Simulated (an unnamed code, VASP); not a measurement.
# Si13C14 (C_Si) in two plane-wave programs

Wanted: the spread between two codes on one cell, functional and k mesh. The cell is taken from a series of runs on this material, whose earlier steps may have relaxed, scaled, displaced or heated it; both programs get it as it stands.

Calculated with the unnamed code; plane waves, with VASP 6.6.1 beside it; r2SCAN.

## (1) Starting point

The cell holds 54 atoms: 26 Si and 28 C. Cell: a = 9.242 Å, b = 9.242 Å, c = 9.242 Å, α = 60.0°, β = 60.0°, γ = 60.0°. It derives from SiC (SiC (F-43m)). Nearest the centre at fractional (0.333, 0.667, 0.667): C44 at 0.02 Å, C45 at 1.68 Å, C41 at 1.69 Å, C35 at 1.69 Å, C43 at 1.70 Å, Si17 at 3.04 Å, Si15 at 3.04 Å, Si9 at 3.04 Å.

Coordinates:

```cif
data_structure
_symmetry_space_group_name_H-M 'P 1'
_symmetry_Int_Tables_number 1
_cell_length_a 9.2417
_cell_length_b 9.2417
_cell_length_c 9.2417
_cell_angle_alpha 60.000
_cell_angle_beta 60.000
_cell_angle_gamma 60.000
_cell_volume 558.13
loop_
_atom_site_label
_atom_site_type_symbol
_atom_site_fract_x
_atom_site_fract_y
_atom_site_fract_z
_atom_site_occupancy
Si1 Si 0.99959 0.00077 0.00070 1
Si2 Si 0.99966 0.00065 0.33353 1
Si3 Si 0.00441 0.99792 0.66634 1
Si4 Si 0.99969 0.33355 0.00057 1
Si5 Si 0.99996 0.33378 0.33402 1
Si6 Si 0.00007 0.33387 0.66700 1
Si7 Si 0.00403 0.66634 0.99817 1
Si8 Si 0.99995 0.66688 0.33410 1
Si9 Si 0.00511 0.66602 0.66608 1
Si10 Si 0.33292 0.00057 0.00057 1
Si11 Si 0.33240 0.99772 0.33832 1
Si12 Si 0.33196 0.99823 0.66612 1
Si13 Si 0.33250 0.33786 0.99822 1
Si14 Si 0.33304 0.33377 0.33413 1
Si15 Si 0.33218 0.33894 0.66609 1
Si16 Si 0.33208 0.66587 0.99872 1
Si17 Si 0.33220 0.66604 0.33898 1
Si18 Si 0.66661 0.00044 0.00051 1
Si19 Si 0.66677 0.00062 0.33359 1
Si20 Si 0.66673 0.00057 0.66674 1
Si21 Si 0.66693 0.33341 0.00073 1
Si22 Si 0.66679 0.33351 0.33354 1
Si23 Si 0.66416 0.33816 0.66637 1
Si24 Si 0.66673 0.66677 0.00056 1
Si25 Si 0.66392 0.66624 0.33827 1
Si26 Si 0.66446 0.66577 0.66614 1
C27 C 0.08301 0.08362 0.08296 1
C28 C 0.08286 0.08367 0.41606 1
C29 C 0.08272 0.08395 0.74975 1
C30 C 0.08292 0.41688 0.08275 1
C31 C 0.08296 0.41696 0.41612 1
C32 C 0.08278 0.41673 0.74960 1
C33 C 0.08275 0.75052 0.08302 1
C34 C 0.08274 0.75034 0.41601 1
C35 C 0.10887 0.74175 0.74094 1
C36 C 0.41622 0.08369 0.08303 1
C37 C 0.41648 0.08378 0.41601 1
C38 C 0.41626 0.08372 0.74954 1
C39 C 0.41657 0.41669 0.08305 1
C40 C 0.41637 0.41671 0.41602 1
C41 C 0.40776 0.44295 0.74091 1
C42 C 0.41625 0.75019 0.08303 1
C43 C 0.40791 0.74189 0.44139 1
C44 C 0.33352 0.66706 0.66899 1
C45 C 0.40745 0.74139 0.74072 1
C46 C 0.74964 0.08356 0.08302 1
C47 C 0.74962 0.08358 0.41635 1
C48 C 0.74978 0.08371 0.74949 1
C49 C 0.74968 0.41694 0.08298 1
C50 C 0.74966 0.41684 0.41608 1
C51 C 0.74999 0.41666 0.74977 1
C52 C 0.74974 0.75016 0.08304 1
C53 C 0.74978 0.75045 0.41603 1
C54 C 0.74978 0.75019 0.74954 1
```

## (2) the unnamed code: single point, r2SCAN

The unnamed code runs on its default PAW (the set named soft_2) files.

A single point takes one fixed geometry, so differences don't come from the geometry; what else differs is listed under the comparison.

input.yaml reads:

```yaml
crystal:
  checkpoint: "../qp2.relax.run"
  host: checkpoint
basis:
  ecutwfc: 500
  xc_grid: 2
hamiltonian:
  xc: r2scan
kpoints:
  mp_grid: { grid: [2, 2, 2], shift: [0.5, 0.5, 0.5] }
scf:
  occupations: { method: fixed }
  max_iter: 60
output:
  forces: true
  eigenvalues: true
  charged_corrections: { defect_position: [0.333333, 0.666667, 0.666667] }
checkpoint:
  read: "../qp2.relax.run"
  write: "../qp2.point_neutral.run"
  compress: false
  write_wavefunctions: false
  write_every: 100000
```

On the command line:

```console
> dft run input.yaml --threads 4 --pin off --max-ram 7536MiB --backend cpu --events-out ev --progress --plain --runs-dir out
```

Numbers of over 12 decimals in the logs are rounded to 6 here.

The log of the run:

```text
checkpoint.read: the saved state was converged at a total charge of 2 e, and this run's is 0 e: a saved density that it takes is scaled to its electron count
crystal.checkpoint: the structure is that of <dir>, a `relax` run, at its step 10: its result, under r2scan at a charge of 2 e; 54 atoms read, 0 with a starting moment; this deck's charge is 0 e; crystal.structure_sha256 for this input is
Engine: dft, aarch64-unknown-linux-gnu
Pseudopotentials: kind: paw
Pseudopotential: Si, paw, valence charge 4, recommended cutoff 500 eV (meta_gga), Si.paw
Pseudopotential: C, paw, valence charge 4, recommended cutoff 500 eV (meta_gga), C.paw
Functional definition: r2SCAN
  parameter k0 = 0.174
  parameter k1 = 0.065
  parameter a1 = 4.9479
  exchange = r2scan_x(k0 = k0, k1 = k1, a1 = a1)
  correlation = r2scan_c
Crystal: 54 atoms, lattice volume = 558.130 Å³
Basis set: ecut = 500 eV, 14163 PW (Γ), exchange–correlation on 144×144×144 points (8 copies of the dense FFT grid, shifted against one another)
Bands: 162, of which v1, the nominal top of the filled ones, is band 108 counted from 1 (107 counted from 0)
Symmetry: 1 space group operations
Space group: P1 (ITA 1), of the structure as read, at distance tolerance 8.2e-5 Å
k-points: 4 of 8 (time reversal used)
Non-local potential: Si, projectors of the file, l = 0: 2, l = 1: 2, l = 2: 2
Non-local potential: C, projectors of the file, l = 0: 2, l = 1: 2, l = 2: 1
PAW form: soft (Blöchl's): semilocal exchange-correlation on the pseudo side does not see the compensation charge
PAW frozen core: Si, regenerated for the run's functional (the file was generated under x = pbe(κ = 0.804, μ = 0.219515), c = pbe(β = 0.066725))
PAW frozen core: C, regenerated for the run's functional (the file was generated under x = pbe(κ = 0.804, μ = 0.219515), c = pbe(β = 0.066725))
PAW one-centre angular grid: Si, 302 points (default); XC on 160 Gauss nodes
PAW one-centre angular grid: C, 302 points (default); XC on 239 of its mesh's 2573 points in the sphere
Initial density: read from a saved state, or passed on in memory by an earlier SCF of this step, an earlier step, the calling program or the single point that the run made first
Initial wavefunctions: those read from a saved state, or passed on in memory by an earlier step or the calling program
Functional: x = r2scan, c = r2scan; τ floored in thin density (d = 2e-4 eV/Å³)
iter 1 solved again at ethr=5.36e-5 eV; its pass at ethr=3.10e-3 eV (dr2=1.16e-1 eV) is discarded
SCF iter   1: F=—  HF=-23674.473203 eV  |F-HF|=—  |Δ(HF+E_count)|=         —  Δρ=4.30e-3  dr2=9.96e-2  dr2_τ=4.57e-3  ethr=5.36e-5  ⟨swp⟩=2.0  Hψ=1828  notcnv=0  defer=208
preconditioner: auto → Resta (q_TF=auto, 2.329 Å⁻¹)  ε∞=4.3  [insulator: Δε(μ)=2.179 eV  Ē_g=12.684 eV  n_scr=112 (ndim 8)  ℏωp=23.1 eV  f_vac=0.000  ε∞_Penn≈4.3]
SCF iter   2: F=—  HF=-23674.454941 eV  |F-HF|=—  |Δ(HF+E_count)|=   1.83e-2  Δρ=1.92e-3  dr2=1.47e-2  dr2_τ=8.33e-4  ethr=4.61e-5  ⟨swp⟩=2.0  Hψ=786  notcnv=0  defer=208
SCF iter   3: F=—  HF=-23674.453658 eV  |F-HF|=—  |Δ(HF+E_count)|=   1.28e-3  Δρ=5.02e-4  dr2=8.95e-4  dr2_τ=4.05e-5  ethr=6.79e-6  ⟨swp⟩=2.8  Hψ=865  notcnv=0  defer=208
SCF iter   4: F=—  HF=-23674.453645 eV  |F-HF|=—  |Δ(HF+E_count)|=   1.31e-5  Δρ=6.62e-5  dr2=2.13e-5  dr2_τ=2.25e-6  ethr=4.14e-7  ⟨swp⟩=2.0  Hψ=815  notcnv=0  defer=194
SCF iter   5: F=—  HF=-23674.453369 eV  |F-HF|=—  |Δ(HF+E_count)|=   2.76e-4  Δρ=2.17e-5  dr2=2.83e-6  dr2_τ=3.67e-7  ethr=9.87e-9  ⟨swp⟩=2.0  Hψ=886  notcnv=0  defer=194
SCF iter   6: F=—  HF=-23674.453370 eV  |F-HF|=—  |Δ(HF+E_count)|=   3.47e-7  Δρ=4.75e-6  dr2=1.22e-7  dr2_τ=7.36e-9  ethr=1.31e-9  ⟨swp⟩=2.0  Hψ=886  notcnv=0  defer=194
SCF iter   7: F=-23674.453370 eV  HF=-23674.453370 eV  |F-HF|=4.29e-10  |Δ(HF+E_count)|=   3.18e-8  Δρ=8.48e-7  dr2=3.76e-9  dr2_τ=4.52e-10  ethr=4.63e-11  ⟨swp⟩=17.5  Hψ=4874  notcnv=0
SCF 1 converged in 7 iterations: F = -23674.453370 eV  dr2 = 3.76e-9
  greatest PAW one-centre occupation: 0.660 electrons in one spin orbital (limit 2), on the C atom at site 5 (counted from 0), in its partial waves of l = 0
SCF converged after 7 iterations
Free energy (F): -23674.453370 eV
Harris-Foulkes:  -23674.453370 eV  (|F-HF|=4.29e-10)
Internal energy: -23674.453370 eV  (E = F + TS)
E sigma→0 (E₀):  -23674.453370 eV
Fermi energy:    9.256959 eV
--- Per-component energies (eV) ---
  E_band       = 654.132917
  E_kinetic    = 3687.906206
  E_local      = -2895.147435  (includes V_loc(G=0)·N_el)
  E_nonlocal   = 1357.385439
  E_hartree    = 901.277723
  E_xc         = -2720.633187
  E_vxc        = -3202.347811  (∫ρ·V_xc dr)
  E_paw        = -16326.304732  (= ΣΔE_a)
  E_vpaw       = -247.507616  (= ΣTr[D̂ρ^β])
  E_aug_tail   = 0.000220  (compensation charges beyond the density's cutoff)
  E_vtau       = 151.288670  (kinetic-family band-sum trace: ∫τ·v_τ [+ j·A + Jᵃ·Aᵃ] dr)
[...]
atom   5  Si    -0.27271673    -0.09211560    -0.00971934
  atom   6  C      0.20719891     0.12392200     0.09219570
  atom   7  Si    -0.11699947    -0.12835063     0.04406939
  atom   8  C      0.20952998     0.22756798    -0.02147169
  atom   9  Si    -0.20933758    -0.23356703    -0.08099007
  atom  10  C      0.17012240     0.19184082     0.06063287
  atom  11  Si    -0.15194708    -0.17336083    -0.09126229
  atom  12  C      0.13780890     0.15334789     0.04905083
  atom  13  Si    -0.29148039    -0.09034888     0.03494152
  atom  14  C      0.24121947     0.21876322     0.01158978
  atom  15  Si    -0.16433444    -0.23353175    -0.04468325
  atom  16  C      0.14463318     0.15241208     0.06237394
  atom  17  Si    -0.14680354    -0.12607183    -0.02231771
  atom  18  C      0.35587282     0.07183349    -0.08969276
  atom  19  Si    -0.18746302    -0.10657362    -0.02634801
  atom  20  C      0.06147907     0.15802463     0.05714333
  atom  21  Si    -0.08150669    -0.09205012    -0.15675533
  atom  22  C      0.19290601     0.12939984     0.11235608
  atom  23  Si    -0.28133831    -0.13445008    -0.15805621
  atom  24  C      0.14991463     0.17949610     0.07321457
  atom  25  Si    -0.07716455    -0.31236817     0.03693310
  atom  26  C      0.20113686     0.25744083     0.01026015
  atom  27  Si    -0.21196828    -0.18459144    -0.04204777
  atom  28  C      0.13558348     0.16061513     0.06089499
[...]
atom  47  Si    -0.07149170    -0.30043703    -0.00864534
  atom  48  C      0.10648888     0.22965134     0.09374992
  atom  49  Si    -0.09498544    -0.19953447    -0.02821927
  atom  50  C      0.14306150     0.07389264     0.05943370
  atom  51  Si    -0.07030724    -0.09524540    -0.16060491
  atom  52  C      0.11009478     0.21235786     0.11837508
  atom  53  Si    -0.12094379    -0.30452159    -0.16104094
  atom  54  C      0.16879804     0.16342625     0.07589175
  max |Σ_I F_I| component: 2.12e-3 eV/Å
--- Band table (eV) ---
  k-point 0: bands = [... 104 lower, 8.6592, 8.6982, 9.2088, 9.2570, 12.0530, 12.0951, 12.1017, 12.3642, ... 50 higher]
  k-point 1: bands = [... 104 lower, 8.5031, 8.6255, 8.7679, 9.0748, 11.4638, 12.5989, 12.7005, 13.0886, ... 50 higher]
  k-point 2: bands = [... 104 lower, 8.5141, 8.6570, 8.7739, 9.1110, 11.4668, 12.6024, 12.7017, 13.0921, ... 50 higher]
  k-point 3: bands = [... 104 lower, 8.5116, 8.6516, 8.7735, 9.1057, 11.4663, 12.6018, 12.7015, 13.0914, ... 50 higher]
```

The job ended after 36 s (4 threads of Arm Neoverse V1, shared host; peak memory 2.4 GiB).

## (3) VASP: single point, r2SCAN

The same cell, functional and mesh now go to VASP, with its own data sets.

Lines of VASP's logs that name or quote its potential files are left out.

INCAR reads:

```
SYSTEM = Si13C14
PREC = Accurate
ENCUT = 580
EDIFF = 1E-06
NELM = 120
ISMEAR = 0
SIGMA = 0.01
LREAL = Auto
ALGO = Normal
METAGGA = R2SCAN
LASPH = .TRUE.
NBANDS = 152
LORBIT = 11
LWAVE = .FALSE.
LCHARG = .FALSE.
ISIF = 2
ISYM = 0
GGA_COMPAT = .FALSE.
EFERMI = MIDGAP
LMIXTAU = .TRUE.
KPAR = 4
```

POSCAR reads:

```
Si13C14
1.0
    0.0000000000      6.5348422423      6.5348422423
    6.5348422423      0.0000000000      6.5348422423
    6.5348422423      6.5348422423      0.0000000000
Si C
26 28
Direct
    0.9995866169      0.0007717664      0.0007014953
    0.9996649524      0.0006491871      0.3335301491
    0.0044084725      0.9979169127      0.6663370530
    0.9996945497      0.3335453455      0.0005692081
    0.9999589965      0.3337825619      0.3340237618
    0.0000744798      0.3338726112      0.6669956288
    0.0040301261      0.6663376513      0.9981727180
    0.9999458740      0.6668840467      0.3341004406
    0.0051130555      0.6660213337      0.6660795880
    0.3329182877      0.0005671742      0.0005653213
    0.3323990047      0.9977230167      0.3383228780
    0.3319602543      0.9982318014      0.6661207418
    0.3324990604      0.3378552294      0.9982169239
    0.3330389541      0.3337657503      0.3341260662
    0.3321835245      0.3389435414      0.6660896084
    0.3320825950      0.6658714485      0.9987195065
    0.3322022602      0.6660440409      0.3389825197
    0.6666082559      0.0004374426      0.0005143020
    0.6667696981      0.0006178433      0.3335900504
    0.6667263162      0.0005650269      0.6667441746
    0.6669336428      0.3334074577      0.0007332490
    0.6667861973      0.3335123905      0.3335396676
    0.6641623176      0.3381568852      0.6663703058
    0.6667261228      0.6667688143      0.0005649352
    0.6639176527      0.6662425040      0.3382676906
    0.6644591444      0.6657707754      0.6661438405
    0.0830051218      0.0836215892      0.0829637120
    0.0828598665      0.0836674681      0.4160611961
    0.0827182508      0.0839461310      0.7497527289
    0.0829153011      0.4168845422      0.0827507310
    0.0829628437      0.4169588984      0.4161220150
    0.0827834000      0.4167338080      0.7496025232
    0.0827482242      0.7505216564      0.0830151316
    0.0827411739      0.7503439085      0.4160096416
    0.1088739497      0.7417467973      0.7409373481
    0.4162209087      0.0836865516      0.0830332168
    0.4164822150      0.0837774911      0.4160112068
    0.4162597438      0.0837237245      0.7495380999
    0.4165703659      0.4166879886      0.0830500399
    0.4163678455      0.4167103224      0.4160180618
    0.4077595007      0.4429513788      0.7409122964
    0.4162505721      0.7501922304      0.0830344402
    0.4079125798      0.7418941882      0.4413879007
    0.3335173035      0.6670627666      0.6689915766
    0.4074471382      0.7413911765      0.7407209596
    0.7496379271      0.0835606199      0.0830175920
    0.7496241421      0.0835762098      0.4163490185
    0.7497787537      0.0837099022      0.7494934478
    0.7496827129      0.4169365820      0.0829759594
    0.7496598480      0.4168432786      0.4160788248
    0.7499897961      0.4166611782      0.7497714977
    0.7497374459      0.7501610569      0.0830385592
    0.7497778505      0.7504498695      0.4160282867
    0.7497848159      0.7501873445      0.7495428387
```

KPOINTS reads:

```
Points of the shifted mesh
8
Reciprocal
 0.2500000000  0.2500000000  0.2500000000 1
 0.2500000000  0.2500000000  0.7500000000 1
 0.2500000000  0.7500000000  0.2500000000 1
 0.2500000000  0.7500000000  0.7500000000 1
 0.7500000000  0.2500000000  0.2500000000 1
 0.7500000000  0.2500000000  0.7500000000 1
 0.7500000000  0.7500000000  0.2500000000 1
 0.7500000000  0.7500000000  0.7500000000 1
```

Potentials, in the order of the species: Si and C (PBE family, release 64).

On the command line:

```console
> mpirun -np 8 vasp_std
```

The log of the run:

```text
[banner, memory and clock lines left out]
running    8 mpi-ranks, on    1 nodes
[...]
|                                                                             |
|           W    W    AA    RRRRR   N    N  II  N    N   GGGG   !!!           |
|           W    W   A  A   R    R  NN   N  II  NN   N  G    G  !!!           |
|           W    W  A    A  R    R  N N  N  II  N N  N  G       !!!           |
|           W WW W  AAAAAA  RRRRR   N  N N  II  N  N N  G  GGG   !            |
|           WW  WW  A    A  R   R   N   NN  II  N   NN  G    G                |
|           W    W  A    A  R    R  N    N  II  N    N   GGGG   !!!           |
|                                                                             |
|     For optimal performance we recommend to set                             |
|       NCORE = 2 up to number-of-cores-per-socket                            |
|     NCORE specifies how many cores store one orbital (NPAR=cpu/NCORE).      |
|     This setting can greatly improve the performance of VASP for DFT.       |
[...]
|               ----> ADVICE to this user running VASP <----                  |
|                                                                             |
|     You enforced a specific xc type in the INCAR file but a different       |
|     [... a line on the potential file left out ...]
|     I HOPE YOU KNOW WHAT YOU ARE DOING!                                     |
|                                                                             |

 LDA part: xc-table for (None), standard interpolation
 POSCAR, INCAR and KPOINTS ok, starting setup
[...]
entering main loop
       N       E                     dE             d eps       ncg     rms          rms(c)
DAV:   1     0.567596259817E+03    0.56760E+03   -0.10852E+05  2432   0.145E+03
DAV:   2    -0.521610498516E+03   -0.10892E+04   -0.10280E+04  2992   0.246E+02
DAV:   3    -0.596512224452E+03   -0.74902E+02   -0.74134E+02  2992   0.596E+01
DAV:   4    -0.598075771677E+03   -0.15635E+01   -0.15577E+01  3016   0.937E+00
[...]
DAV:  20    -0.518885321239E+03    0.95528E-05   -0.63899E-06  2768   0.606E-03    0.239E-01
DAV:  21    -0.518885301096E+03    0.20143E-04   -0.17832E-05  2944   0.106E-02    0.177E-01
DAV:  22    -0.518885301783E+03   -0.68736E-06   -0.48604E-06  2816   0.587E-03
   1 F= -.51888530E+03 E0= -.51888530E+03  d E =0.000000E+00
```

Parts of OUTCAR (step 3):

```text
  Total      -14.0624522    -14.0730096    -14.0217471      0.2169763      0.9005939      1.0238672
  in kB      -40.3679154    -40.3982215    -40.2510666      0.6228560      2.5852601      2.9391306
  external PRESSURE =     -40.3390678 kB  Pullay stress =       0.0000000 kB

 POSITION                                       TOTAL-FORCE (eV/Angst)
 -----------------------------------------------------------------------------------
      0.00963      6.53673      6.53718        -0.237651     -0.125143     -0.062831
      2.18381      8.71222      6.53690        -0.128637     -0.048280     -0.061910
     10.87564      4.38322      6.55004        -0.270159     -0.092024     -0.001628
      2.18339      6.53657      8.71251        -0.118306     -0.129085      0.040523
      4.36401      8.71737      8.71579        -0.209659     -0.232364     -0.080996
      6.54052      4.35920      2.18229        -0.151326     -0.169297     -0.092514
     10.87731      6.54924      4.38075        -0.288841     -0.082150      0.034448
      6.54128      8.71778     10.89247        -0.164281     -0.233729     -0.040837
      8.70507      4.38614      4.38576        -0.152778     -0.126126     -0.022765
      0.00740      2.17926      2.17927        -0.187318     -0.110347     -0.030643
      8.73085      4.38306      8.69214        -0.073543     -0.093730     -0.155667
     10.87628      6.52230      8.69260        -0.279335     -0.141935     -0.158333
      8.73102      8.69602      4.38066        -0.069116     -0.311647      0.035234
      4.36457      4.35982      4.35746        -0.211596     -0.185348     -0.041889
[...]
-----------------------------------------------------------------------------------
    total drift:                               -0.004700     -0.000411      0.004875

  FREE ENERGIE OF THE ION-ELECTRON SYSTEM (eV)
  ---------------------------------------------------
  free  energy   TOTEN  =      -518.8853017833 eV

  energy  without entropy=     -518.8853017833  energy(sigma->0) =     -518.88530178

[... 1 further part left out ...]
```

The run ends at a pressure of -4.03 GPa, with forces up to 0.61 eV/Å.

## (4) Differences

Known differences besides the potentials themselves: VASP keeps PBE cores, the unnamed code makes them for the functional; fixed occupations in the unnamed code, narrow Gaussian smearing in VASP; the cutoff is 500 eV in the unnamed code and 580 eV in VASP (PREC = Accurate, projectors in real space). Total energies have different zeros and are not compared.

Both answers:

| quantity | unnamed code | VASP | difference |
| --- | --- | --- | --- |
| gap on the k mesh (eV) | 2.207 | 2.218 | -0.011 |

Forces on 7 of the 54 atoms, those with the largest forces and the largest differences (eV/Å; atoms numbered as in POSCAR):

| atom | unnamed code x, y, z | VASP x, y, z |
| --- | --- | --- |
| Si12 | -0.281, -0.134, -0.158 | -0.279, -0.142, -0.158 |
| Si16 | -0.291, -0.313, -0.042 | -0.289, -0.313, -0.049 |
| Si26 | -0.121, -0.305, -0.161 | -0.127, -0.304, -0.162 |
| C35 | 0.356, 0.072, -0.090 | 0.368, 0.058, -0.103 |
| C41 | 0.043, 0.384, -0.095 | 0.029, 0.396, -0.108 |
| C44 | -0.324, -0.372, -0.078 | -0.327, -0.374, -0.079 |
| C45 | 0.369, 0.394, 0.228 | 0.384, 0.408, 0.243 |

The forces differ by 4.5 meV/Å r.m.s., which is 2.8 % of the r.m.s. force of 0.161 eV/Å (both taken over all components). A gap on the mesh is an upper bound, since the band edges may lie between its points. VASP's last cycles still show a density residual of 2e-02, so its state may not be settled.

## (5) What came out

```json
{"r.m.s. force difference (single point, r2SCAN)": "4.5 meV/Å"}
```

What this shows: The r.m.s. force difference is 4.5 meV/Å (single point, r2SCAN), within the 12 meV/Å picked in this series as the mark of a large difference. VASP runs on this material, other cells and data sets included, that failed, so that no pair exists: single point, r2SCAN (timeout). How closely two codes agree says nothing of how well the functional describes the real material.

[Lines on the potential files, build, host, timing and source positions are cut from VASP's logs without a mark.]

[Logs are printed without paths, hosts, clocks, repeated set-up lines and the standing remarks that a program may print on its own settings, such as how far it seeks lower states.]

[Hosts, paths, dates, database ids (printed as entryN), source tags and the programs' standing remarks are cut or masked in the printed files.]

[VASP runs that did not converge can be left out without a line of their own.]
